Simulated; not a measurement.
## Relaxing arsenic (diamond)

Level of theory: DFT, revPBE, plane waves (420 eV) with PAW, scalar-relativistic. The PAW files were generated under PBE, with cores re-solved for the functional.

k-point mesh 9×9×9, Fermi-Dirac smearing 0.1 eV, no spin polarisation. Cell and atoms relax.

Starting structure:

```
As
1.0
     0.00000    2.91252    2.91252
     2.91252    0.00000    2.91252
     2.91252    2.91252    0.00000
As
2
Direct
  0.12500 0.12500 0.12500
  0.87500 0.87500 0.87500
```

Question: What cell does the relaxation end in?

Answer: Fd-3m with a = 6.165 Å; 29.29 Å³ per atom against 24.71 at the start (18.5 %).

Question: How much energy does the relaxation gain?

Answer: 124.7 meV per atom.

Time and hardware: the revPBE relaxation behind this (2 atoms in its input) took 6.8 s of wall time on 2 threads of Arm Neoverse V1. The host was shared, so the time is rough. The program was a development build.
